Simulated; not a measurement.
Theory: DFT PBE, scalar-relativistic, plane waves, PAW. Settings: cutoff 420 eV, Γ-centred meshes spaced at most about 0.3 Å⁻¹, and about 0.25 Å⁻¹ or finer for metals (2π included), Gaussian smearing. No spin polarisation.

Each guess is relaxed in cell and atoms at zero pressure, on a coarse mesh first where it starts far from rest and then on a converged one. The steps can't lower the symmetry of the start, but it can rise. Energies are static (0 K, no zero-point motion).

Two unrelaxed guesses for Sn2PbO2:

A.

Space group Cmmm (No. 65). a = 3.948 Å, b = 14.530 Å, c = 3.789 Å, α = 90.00°, β = 90.00°, γ = 90.00°
```json
{"atom": "Sn", "site": "4i", "symmetry": "m2m", "x": "0.5000", "y": "0.2999", "z": "0.0000"}
{"atom": "Pb", "site": "2a", "symmetry": "mmm", "x": "0.0000", "y": "0.0000", "z": "0.0000"}
{"atom": "O", "site": "4j", "symmetry": "m2m", "x": "0.5000", "y": "0.1375", "z": "0.5000"}
```

B.

Space group P-3m1 (No. 164). a = 3.957 Å, b = 3.957 Å, c = 6.869 Å, α = 90.00°, β = 90.00°, γ = 120.00°
```tsv
atom	site	symmetry	x	y	z
Sn	2d	3m.	0.6667	0.3333	0.7173
Pb	1a	-3m.	0.0000	0.0000	0.0000
O	2d	3m.	0.6667	0.3333	0.3709
```

Task: Where do they end, and which end is lower?

Result: B ends lower, by 241 meV/atom. A: Cmmm at 21.7 Å³/atom → Cmmm at 20.2 Å³/atom; B: P-3m1 at 18.6 Å³/atom → P-3m1 at 21.5 Å³/atom. Counting O atoms around Pb and Sn (those within 1.25 times the shortest such distance or 1.15 times the sum of covalent radii, 1.27 where that leaves under three; the shortest distance is added where it exceeds 1.18 times the sum of covalent radii), the end of A has Sn 4, Pb 8 from 3.8 Å and the end of B has Sn 4, Pb 6 from 4.3 Å. End of A. Conventional cell: a = 3.235 Å, b = 18.550 Å, c = 3.374 Å. Around Sn lie 4 O at 2.34 Å and 1 Pb at 3.15 Å; around Pb lie 2 Sn at 3.15 Å, 4 Pb at 3.24–3.37 Å and 8 O at 3.80 Å; O has 4 Sn at 2.34 Å, 4 O at 3.24–3.37 Å, 2 Sn at 3.56 Å, 2 O at 3.67 Å and 4 Pb at 3.80 Å. End of B. Conventional cell: a = 3.729 Å, c = 8.910 Å. Sn has 4 O at 2.22–2.27 Å, 9 Sn at 3.66–3.73 Å and 3 Pb at 3.67 Å; Pb is surrounded by 6 Sn at 3.67 Å and 6 Pb at 3.73 Å; around O lie 4 Sn at 2.22–2.27 Å and 3 O at 2.62 Å.

Ends held by symmetry can be saddle points. Neither end is the lowest form computed: that has space group P3m1 (No. 156) and lies 33 meV/atom below the better end. No dispersion correction is applied, so the spacing and binding between layers, chains or molecules are poorly described (P-3m1), and this can change margins and order among such cells. Spin–orbit coupling, which can matter for Pb, is left out. Some structure types and database cells were kept out of the candidates from the start, so a known form may be missing.
